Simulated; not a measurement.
## Relaxing nickel (diamond)

These are results of DFT, BLYP, plane waves (420 eV) with PAW, scalar-relativistic, not measurements. The PAW files were generated under PBE, with cores re-solved for the functional.

k-point mesh 11×11×11, Fermi-Dirac smearing 0.05 eV, starting moments 0.80, -0.80 μB. Cell and atoms relax.

Starting structure:

```
Ni
1.0
     0.00000    2.45346    2.45346
     2.45346    0.00000    2.45346
     2.45346    2.45346    0.00000
Ni
2
Direct
  0.12500 0.12500 0.12500
  0.87500 0.87500 0.87500
```

The pressure at the start is 19.5 GPa. By how much does the volume change?

From 14.77 to 17.47 Å³ per atom, 18.3 %. The final cell has a = 5.190 Å.

How much energy does the relaxation gain?

139.9 meV per atom.

Which magnetic state does it end in?

ferromagnetic, net 0.79 μB per atom; moments 0.83 ×2 μB.

Run time: the BLYP relaxation behind this (2 atoms in its input) took 22 s (wall time) on 2 threads (processor not recorded). The program was a development build.
